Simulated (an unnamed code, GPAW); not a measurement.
**The basis that the transmission of a Mo chain with an N atom bridging one bond needs**

Wanted: the zero-bias transmission of a Mo chain with an N atom bridging one bond on a ladder of levels, with run times.

Calculated with GPAW 26.7.0 and the unnamed code; unnamed-code plane waves; Landauer transmission by layers, zero bias, in the first sound run; inputs show where later runs differ.

### 1. Set-up

The cell holds 15 atoms: 14 Mo and 1 N. Cell: a = 9.000 Å, b = 9.000 Å, c = 31.700 Å, α = 90.0°, β = 90.0°, γ = 90.0°. Regions: left lead, 7 atoms (7 Mo); channel, 1 atom (1 N); right lead, 7 atoms (7 Mo). Vacuum lies along a and b. The structure is stacked along c, and the current runs across the ab planes.

### 2. Plane-wave reference (PBE)

A plane-wave run comes first: its basis does not favour the atoms, so it serves as the reference for the orbital bases.

The input, input.yaml:

```yaml
crystal:
  lattice:
    - [9.0, 0.0, 0.0]
    - [0.0, 9.0, 0.0]
    - [0.0, 0.0, 31.7]
  atoms:
    - { symbol: Mo, position: [0.5, 0.5, 0.035488959] }
    - { symbol: Mo, position: [0.5, 0.5, 0.106466877] }
    - { symbol: Mo, position: [0.5, 0.5, 0.177444795] }
    - { symbol: Mo, position: [0.5, 0.5, 0.2484227129] }
    - { symbol: Mo, position: [0.5, 0.5, 0.3194006309] }
    - { symbol: Mo, position: [0.5, 0.5, 0.3903785489] }
    - { symbol: Mo, position: [0.5, 0.5, 0.4613564669] }
    - { symbol: "N", position: [0.63189636, 0.5, 0.5] }
    - { symbol: Mo, position: [0.5, 0.5, 0.5386435331] }
    - { symbol: Mo, position: [0.5, 0.5, 0.6096214511] }
    - { symbol: Mo, position: [0.5, 0.5, 0.6805993691] }
    - { symbol: Mo, position: [0.5, 0.5, 0.7515772871] }
    - { symbol: Mo, position: [0.5, 0.5, 0.822555205] }
    - { symbol: Mo, position: [0.5, 0.5, 0.893533123] }
    - { symbol: Mo, position: [0.5, 0.5, 0.964511041] }
kpoints:
  mp_grid: { grid: [1, 1, 3] }
hamiltonian:
  xc: pbe
scf:
  occupations: { method: fermi_dirac, width: 0.1 }
output:
  transmission:
    leads: [[0, 1]]
    e_range: [-2, 2]
    de: 0.05
    kmesh: [1, 1]
    reduced_basis: true
  write_potential: true
  write_density: true
  volumetric_format: npy
  elf: true
```

Run with:

```console
> dft run input.yaml --threads 2 --pin off --max-ram 4096MiB --backend cpu --events-out ev --progress --plain --runs-dir out
```

Numbers of over 12 decimals in the logs are rounded to 6 here.

What it wrote:

```text
Engine: dft, aarch64-unknown-linux-gnu
Pseudopotentials: kind: paw
Pseudopotential: Mo, paw, valence charge 14, recommended cutoff 420 eV (normal), Mo.paw
Pseudopotential: N, paw, valence charge 5, recommended cutoff 420 eV (normal), N.paw
Functional definition: PBE
  parameter kappa = 0.804
  parameter beta = 0.066725
  exchange = pbe_x(kappa = kappa, mu = beta*pi^2/3)
  correlation = pbe_c(beta = beta)
Crystal: 15 atoms, lattice volume = 2567.700 Å³
Basis set: ecut = 420 eV, 50117 PW (Γ)
Bands: 121, of which v1, the nominal top of the filled ones, is band 101 counted from 1 (100 counted from 0)
Symmetry: 4 space group operations
Space group: Pmm2 (ITA 25), of the structure as read, at distance tolerance 1.4e-4 Å
k-points: 2 of 3
Non-local potential: Mo, projectors of the file, l = 0: 3, l = 1: 2, l = 2: 2, l = 3: 1
Non-local potential: N, projectors of the file, l = 0: 2, l = 1: 2, l = 2: 1
PAW form: soft (Blöchl's): semilocal exchange-correlation on the pseudo side does not see the compensation charge
PAW one-centre angular grid: Mo, 590 points (default); XC on 64 Gauss nodes
PAW one-centre angular grid: N, 110 points (default); XC on 64 Gauss nodes
Initial density: superposition of atomic densities (neutral atoms: chi_scale 0, normalization atom), corrected by the library's trained network
Initial wavefunctions: pseudopotential atomic-orbital guess
Functional: x = pbe(κ = 0.804, μ = 0.219515), c = pbe(β = 0.066725)
SCF iter   1: F=—  HF=-69702.922866 eV  |F-HF|=—  |Δ(HF+E_count)|=         —  Δρ=6.19e-3  dr2=4.83e0  ethr=1.77e-3  ⟨swp⟩=7.0  Hψ=967  notcnv=0
preconditioner: auto → LDOS  [metal: Δε(μ)=0.091 eV  Ē_g=2.439 eV  σ=0.100 eV  W_gap=0.22  n_scr=262 (ndim 8)  ℏωp=6.8 eV  f_vac=0.709  D(μ)=30.13/eV (n_scr^D=130)  β→1.0]
SCF iter   2: F=—  HF=-69703.196233 eV  |F-HF|=—  |Δ(HF+E_count)|=   2.73e-1  Δρ=3.09e-3  dr2=2.94e-1  ethr=1.77e-3  ⟨swp⟩=2.0  Hψ=410  notcnv=0
SCF iter   3: F=—  HF=-69703.158851 eV  |F-HF|=—  |Δ(HF+E_count)|=   3.74e-2  Δρ=1.32e-3  dr2=9.19e-2  ethr=1.46e-4  ⟨swp⟩=3.0  Hψ=473  notcnv=0
SCF iter   4: F=—  HF=-69703.145190 eV  |F-HF|=—  |Δ(HF+E_count)|=   1.37e-2  Δρ=3.75e-4  dr2=3.36e-3  ethr=4.57e-5  ⟨swp⟩=2.5  Hψ=443  notcnv=0
SCF iter   5: F=—  HF=-69703.144859 eV  |F-HF|=—  |Δ(HF+E_count)|=   3.31e-4  Δρ=1.03e-4  dr2=3.63e-4  ethr=1.67e-6  ⟨swp⟩=2.0  Hψ=334  notcnv=0
SCF iter   6: F=—  HF=-69703.145117 eV  |F-HF|=—  |Δ(HF+E_count)|=   2.58e-4  Δρ=3.98e-5  dr2=7.26e-5  ethr=1.81e-7  ⟨swp⟩=2.0  Hψ=344  notcnv=0
SCF iter   7: F=—  HF=-69703.146361 eV  |F-HF|=—  |Δ(HF+E_count)|=   1.24e-3  Δρ=1.21e-5  dr2=9.21e-6  ethr=3.61e-8  ⟨swp⟩=2.0  Hψ=421  notcnv=0
SCF iter   8: F=—  HF=-69703.146362 eV  |F-HF|=—  |Δ(HF+E_count)|=   6.08e-7  Δρ=5.16e-6  dr2=1.33e-6  ethr=4.58e-9  ⟨swp⟩=2.0  Hψ=344  notcnv=0
SCF iter   9: F=—  HF=-69703.146362 eV  |F-HF|=—  |Δ(HF+E_count)|=   3.83e-7  Δρ=1.74e-6  dr2=1.19e-7  ethr=6.59e-10  ⟨swp⟩=2.0  Hψ=353  notcnv=0
SCF iter  10: F=-69703.146362 eV  HF=-69703.146362 eV  |F-HF|=1.33e-8  |Δ(HF+E_count)|=   7.78e-8  Δρ=5.81e-7  dr2=1.13e-8  ethr=4.98e-11  ⟨swp⟩=5.0  Hψ=509  notcnv=0
SCF 1 converged in 10 iterations: F = -69703.146362 eV  dr2 = 1.13e-8
  greatest PAW one-centre occupation: 0.999 electrons in one spin orbital (limit 2), on the Mo atom at site 8 (counted from 0), in its partial waves of l = 0
transmission: 6 of 58 steps passed
transmission: 12 of 58 steps passed
[...]
transmission: 58 of 58 steps passed
WARN: The output density's exchange-correlation potential varies sharply where the density is thin. Do not read a vacuum level from v_tot or v_xc, or from such a field of the output density. On a cell that repeats whose density bears no net charge and no dipole along the vacuum's axis use v_es (v_loc + v_h of the components); under efield.dipole_correction with no amplitude use v_es + v_field, which holds any externa [...]
SCF converged after 10 iterations
Free energy (F): -69703.146362 eV
Harris-Foulkes:  -69703.146362 eV  (|F-HF|=1.33e-8)
Internal energy: -69702.144963 eV  (E = F + TS)
E sigma→0 (E₀):  -69702.645663 eV
Entropy (-TS):   -1.001399 eV (-66.760 meV/atom)
Fermi energy:    -2.303728 eV
--- Per-component energies (eV) ---
  E_band       = -5269.043474
  E_kinetic    = 6312.209777
  E_local      = -52239.346033  (includes V_loc(G=0)·N_el)
  E_nonlocal   = 2126.794486
  E_hartree    = 21904.685079
  E_xc         = -2573.592865
  E_vxc        = -3205.983657  (∫ρ·V_xc dr)
  E_paw        = -44972.045760  (= ΣΔE_a)
  E_vpaw       = -2072.089136  (= ΣTr[D̂ρ^β])
  E_aug_tail   = 0.000676  (compensation charges beyond the density's cutoff)
  E_ewald      = -260.850324
  E_smearing   = -1.001399  (= −TS)
  E_closure    = -0.000000  (closes the sum)
  Σ components = -69703.146362   (vs F -69703.146362, Δ=0.00e0)
--- Band table (eV) ---
  k-point 0: bands = [... 97 lower, -2.4555, -2.4550, -2.3932, -2.3415, -2.3135, -2.2637, -2.1606, -2.0348, ... 16 higher]
  k-point 1: bands = [... 97 lower, -2.5249, -2.4325, -2.3864, -2.2209, -2.2154, -2.1749, -2.0752, -2.0082, ... 16 higher]
--- Transmission ---
  basis      : 717 plane waves across, 58 finite elements along
  points     : 1, standing for a mesh of 1 x 1
  energies   : 81 from -2.000000 to 2.000000 eV about the Fermi level, 0.050000 eV apart; the leads are filled to 0.000000 eV, and channels, transmission and decay are at 0.000000 eV
  crystal 0  : Mo1, at the sites [0, 1], period 2.2500 Å, over 31.50 Å; its Hamiltonian steps by up to 4.2 meV
    offset         : up to 0.0000 Å between an atom of the period and one for which it stands
    channels       : 6.000000e0 a spin
    conductance    : none, the energies end too early or step too widely for 300 K: set another output.transmission.e_range or a lower de, or, where they end at an eighth of basis.ecutwfc, a higher one
  junction   : crystal 0 to crystal 0, 0.70 to 30.15 Å
    transmission   : 4.992263e0 a spin
    conductance    : none, the energies end too early or step too widely for 300 K: set another output.transmission.e_range or a lower de, or, where they end at an eighth of basis.ecutwfc, a higher one
```

The job ended after 29 min (2 threads of Arm Neoverse V2, shared host; peak memory 3.1 GiB; 53 min of CPU time).

This run has no spin polarisation although its electron count is odd.

This step gave:

| Quantity | Value |
| --- | --- |
| free energy | -69703.1464 eV |
| smearing term TS | 1.001 eV |
| symmetry operations | 4 |
| lead level | 0 eV from the Fermi level |
| transmission at the Fermi level (one spin) | 4.992 |
| open channels of the lead at the Fermi level (one spin) | 6 |
| step of the potential along the lead | 4.2 meV |
| offset of the lead | 0 Å |

One spin. Transmission, zone mean against energy, zero at the Fermi level:

| energy (eV) | transmission, zone mean |
| --- | --- |
| -2.000 | 1.34 |
| -1.800 | 1.45 |
| -1.600 | 1.61 |
| -1.400 | 1.84 |
| -1.200 | 2.27 |
| -1.000 | 2.76 |
| -0.800 | 3.70 |
| -0.600 | 4.25 |
| -0.400 | 4.59 |
| -0.200 | 4.86 |
| 0.000 | 4.99 |
| 0.200 | 4.95 |
| 0.400 | 4.89 |
| 0.600 | 4.77 |
| 0.800 | 4.59 |
| 1.000 | 4.30 |
| 1.200 | 3.84 |
| 1.400 | 2.63 |
| 1.600 | 2.13 |
| 1.800 | 1.86 |
| 2.000 | 1.61 |

One spin. The open channels, zone mean by energy, zero at the Fermi level:

energy (eV), open channels, zone mean and a bar from the least value:
```
   -2.000       3.00 
   -1.800       3.00 
   -1.600       3.00 
   -1.400       4.00 ##########
   -1.200       4.00 ##########
   -1.000       4.00 ##########
   -0.800       6.00 ##############################
   -0.600       6.00 ##############################
   -0.400       6.00 ##############################
   -0.200       6.00 ##############################
    0.000       6.00 ##############################
    0.200       6.00 ##############################
    0.400       6.00 ##############################
    0.600       6.00 ##############################
    0.800       6.00 ##############################
    1.000       6.00 ##############################
    1.200       6.00 ##############################
    1.400       4.00 ##########
    1.600       4.00 ##########
    1.800       4.00 ##########
    2.000       4.00 ##########
```

Crystal 0, spin -, k parallel (0, 0); distinct values, listed up to 1.5 1/Å. The Im kz of the slowest decaying states by energy, zero at the Fermi level:

| energy (eV) | decay 1 (Å⁻¹) | decay 2 (Å⁻¹) | decay 3 (Å⁻¹) | decay 4 (Å⁻¹) |
| --- | --- | --- | --- | --- |
| -2.0000 | 0.404 | 0.684 | 0.686 | 1.16 |
| -1.7500 | 0.303 | 0.610 | 0.611 | 1.14 |
| -1.5000 | 0.145 | 0.522 | 0.524 | 1.11 |
| -1.2500 | 0.412 | 0.415 | 1.07 | 1.07 |
| -1.0000 | 0.252 | 0.256 | 1.04 | 1.04 |
| -0.7500 | 1.01 | 1.01 | 1.13 | 1.24 |
| -0.5000 | 0.975 | 0.975 | 1.10 | 1.22 |
| -0.2500 | 0.939 | 0.939 | 1.07 | 1.19 |
| 0.0000 | 0.902 | 0.902 | 1.04 | 1.16 |
| 0.2500 | 0.863 | 0.863 | 1.01 | 1.13 |
| 0.5000 | 0.821 | 0.821 | 0.974 | 1.10 |
| 0.7500 | 0.777 | 0.777 | 0.939 | 1.07 |
| 1.0000 | 0.730 | 0.730 | 0.903 | 1.04 |
| 1.2500 | 0.678 | 0.678 | 0.866 | 1.00 |
| 1.5000 | 0.181 | 0.182 | 0.620 | 0.620 |
| 1.7500 | 0.306 | 0.306 | 0.553 | 0.553 |
| 2.0000 | 0.385 | 0.385 | 0.465 | 0.465 |

Crystal 0, spin -, k parallel (0, 0). Table of Re kz of states that move upwards by energy, zero at the Fermi level:

```
energy (eV)  channel 1 (Å⁻¹)  channel 2 (Å⁻¹)  channel 3 (Å⁻¹)  channel 4 (Å⁻¹)  channel 5 (Å⁻¹)  channel 6 (Å⁻¹)
    -2.0000           -0.905           -0.905            0.433                -                -                -
    -1.7500           -0.859           -0.859            0.460                -                -                -
    -1.5000           -0.815           -0.815            0.487                -                -                -
    -1.2500           -0.774           -0.773            0.222            0.514                -                -
    -1.0000           -0.734           -0.734            0.343            0.542                -                -
    -0.7500           -0.695           -0.695            0.212            0.216            0.427            0.574
    -0.5000           -0.657           -0.657            0.401            0.403            0.490            0.610
    -0.2500           -0.620           -0.620            0.533            0.534            0.537            0.652
     0.0000           -0.583           -0.583            0.572            0.644            0.645            0.700
     0.2500           -0.545           -0.545            0.601            0.747            0.747            0.749
     0.5000           -0.508           -0.508            0.627            0.798            0.846            0.847
     0.7500           -0.469           -0.469            0.651            0.846            0.948            0.948
     1.0000           -0.428           -0.428            0.673            0.893             1.06             1.06
     1.2500           -0.384           -0.384            0.694            0.940             1.21             1.21
     1.5000           -0.333           -0.333            0.716            0.986                -                -
     1.7500           -0.269           -0.268            0.736             1.03                -                -
     2.0000           -0.158           -0.158            0.757             1.08                -                -
```

The electrostatic potential energy of an electron (with the applied field's), less the Fermi level, planar mean oscillates, so the rows of the table below give means over windows of 2.2 Å about each position, cut where the curve ends. Its maxima inside the range that stand out by 2 % of the span (Å: eV): 2.2: 3.99, 4.5: 4.00, 6.8: 4.00, 9.0: 4.00, 11.3: 4.02, 13.5: 4.00, 15.6: 3.29, 16.1: 3.29, 18.2: 4.00, 20.4: 4.02, 22.7: 4.00, 24.9: 4.00, 27.2: 4.00, 29.5: 3.99. Its first 14 minima: 1.2: 2.01, 3.4: 2.01, 5.6: 2.01, 7.9: 2.02, 10.1: 2.01, 12.3: 2.04, 14.7: 2.05, 15.8: 3.25, 17.0: 2.05, 19.4: 2.04, 21.6: 2.01, 23.8: 2.02, 26.1: 2.01, 28.3: 2.01.

Electrostatic potential energy of an electron (with the applied field's), less the Fermi level, planar mean against z; means over each step:

| z (Å) | electrostatic potential energy of an electron (with the applied field's), less the Fermi level, planar mean (eV) |
| --- | --- |
| 1.10 | 3.00 |
| 3.30 | 3.00 |
| 5.50 | 3.00 |
| 7.70 | 3.01 |
| 9.90 | 3.01 |
| 12.10 | 3.03 |
| 14.30 | 2.99 |
| 16.50 | 2.82 |
| 18.70 | 3.04 |
| 20.90 | 3.04 |
| 23.10 | 3.04 |
| 25.30 | 3.04 |
| 27.50 | 3.04 |
| 29.70 | 3.04 |

The valence density, planar mean oscillates, so the rows of the table below give means over windows of 2.2 Å about each position, cut where the curve ends. Its first 14 maxima inside the range that stand out by 2 % of the span (Å: e/Å³): 1.2: 0.135, 3.4: 0.136, 5.6: 0.135, 7.9: 0.135, 10.1: 0.136, 12.3: 0.136, 14.7: 0.137, 15.8: 0.0789, 17.0: 0.137, 19.4: 0.136, 21.6: 0.136, 23.8: 0.135, 26.1: 0.135, 28.3: 0.136. Its minima: 2.2: 0.0291, 4.5: 0.0293, 6.8: 0.0290, 9.0: 0.0292, 11.3: 0.0294, 13.5: 0.0285, 15.4: 0.0723, 16.3: 0.0723, 18.2: 0.0285, 20.4: 0.0294, 22.7: 0.0292, 24.9: 0.0290, 27.2: 0.0293, 29.5: 0.0291.

The valence density, planar mean by z; means over each step:

```csv
z (Å),"valence density, planar mean (e/Å³)"
1.10,0.0779
3.30,0.0779
5.50,0.0779
7.70,0.0778
9.90,0.0777
12.10,0.0779
14.30,0.0814
16.50,0.0962
18.70,0.0766
20.90,0.0765
23.10,0.0764
25.30,0.0761
27.50,0.0760
29.70,0.0758
```

Valence density in the ca plane at fractional y = 0.500, with atoms of Mo and N within 0.2 Å of it. It is the smooth field of the valence electrons, not physical close to the nuclei.

Ten even steps from '0' (0.0 e/Å³) to '9' (6.5 e/Å³), each cell a mean:
```
00000000000000000000000000000000000000000000
00000000000000000000000000000000000000000000
00000000000000000000000000000000000000000000
00000000000000000000000000000000000000000000
00000000000000000000000000000000000000000000
00000000000000000000000000000000000000000000
00000000000000000000000010000000000000000000
00000000000000000000001332000000000000000000
00000000000000000000002553100000000000000000
01210001210001210001222443221000121000122100
36741126752025762114763222576211476311377311
59972148983138994127995113898412799512699621
48962137972127983126984102797312698411588511
13421013431013431002441001343101243100244200
00000000000000000000000000000000000000000000
00000000000000000000000000000000000000000000
00000000000000000000000000000000000000000000
00000000000000000000000000000000000000000000
00000000000000000000000000000000000000000000
00000000000000000000000000000000000000000000
00000000000000000000000000000000000000000000
00000000000000000000000000000000000000000000
00000000000000000000000000000000000000000000
00000000000000000000000000000000000000000000
```
Columns run along c (16.0 Å, from fractional 0.23 to 0.73 of the cell), rows up along a (9.0 Å). Atoms in or near the plane, at fractional coordinates: Mo at (0.25, 0.50), Mo at (0.32, 0.50), Mo at (0.39, 0.50), Mo at (0.46, 0.50), N at (0.50, 0.63), Mo at (0.54, 0.50), Mo at (0.61, 0.50), Mo at (0.68, 0.50).

Electrostatic potential energy in the ca plane at fractional y = 0.500, with atoms of Mo and N within 0.2 Å of it. With pseudopotentials it is smooth inside the atoms' cores, unlike the true potential.

Ten even steps from '0' (-74 eV) to '9' (3 eV), each cell a mean:
```
99999999999999999999999999999999999999999999
99999999999999999999999999999999999999999999
99999999999999999999999999999999999999999999
99999999999999999999999999999999999999999999
99999999999999999999999999999999999999999999
99999999999999999999999999999999999999999999
99999999999999999999999889999999999999999999
99999999999999999999998436999999999999999999
98899998889999889999886104888999988999988999
76578886568986568887556325656888756788755788
41136852126862115863114665202576311477311377
20015730004740003751002674000375100266100167
30016740015751004751003785100476100376200267
63357864347874346875336887434687533688533588
87789988788988788988778998877899877899877899
99999999999999999999999999999999999999999999
99999999999999999999999999999999999999999999
99999999999999999999999999999999999999999999
99999999999999999999999999999999999999999999
99999999999999999999999999999999999999999999
99999999999999999999999999999999999999999999
99999999999999999999999999999999999999999999
99999999999999999999999999999999999999999999
99999999999999999999999999999999999999999999
```
Columns run along c (16.0 Å, from fractional 0.23 to 0.73 of the cell; values clipped at the 3rd and 97th percentile), rows up along a (9.0 Å). Atoms in or near the plane, at fractional coordinates: Mo at (0.25, 0.50), Mo at (0.32, 0.50), Mo at (0.39, 0.50), Mo at (0.46, 0.50), N at (0.50, 0.63), Mo at (0.54, 0.50), Mo at (0.61, 0.50), Mo at (0.68, 0.50).

ELF in the ca plane at fractional y = 0.500, with atoms of Mo and N within 0.2 Å of it. It is the smooth field of the valence electrons, not physical close to the nuclei.

Ten even steps from '0' (0.00) to '9' (0.85), each cell a mean:
```
00000000000000000000000000000000000000000000
00000000000000000000000000000000000000000000
00000000000000000000000000000000000000000000
00000000000000000000000111000000000000000000
11111111111111100000013443200000001111111111
21122321122332111100136787410011111233211223
32223432223542112211259999731122212344322344
32124532124542112431279989841243212355311345
22223432223542222432259538721343222354222244
35543435643444553334546767554343455443455433
68874368875357885347875565788534788644788743
76575377576367577357567335757635856744766743
77775367785358776348777436868635877734777743
57763347764346774236875444687423677533577533
23323433333432332222332342233223233344233234
21124432123532123321112342111133212344211244
32124432124542223431112332111234322344322244
21123322123432223332112332111233222333211233
11112211112221122221111222111222211222111122
00001100001111111111111111111111111111100011
00000000000000000000000000000000000000000000
00000000000000000000000000000000000000000000
00000000000000000000000000000000000000000000
00000000000000000000000000000000000000000000
```
Columns run along c (16.0 Å, from fractional 0.23 to 0.73 of the cell), rows up along a (9.0 Å). Atoms in or near the plane, at fractional coordinates: Mo at (0.25, 0.50), Mo at (0.32, 0.50), Mo at (0.39, 0.50), Mo at (0.46, 0.50), N at (0.50, 0.63), Mo at (0.54, 0.50), Mo at (0.61, 0.50), Mo at (0.68, 0.50).

T at the Fermi level is 4.99 of 6 open channels a spin.

(Continued in part 2 of 3.)

[Logs are printed without paths, hosts, clocks, repeated set-up lines and the standing remarks that a program may print on its own settings, such as how far it seeks lower states.]

[Hosts, paths, dates, database ids (printed as entryN), source tags and the programs' standing remarks are cut or masked in the printed files.]
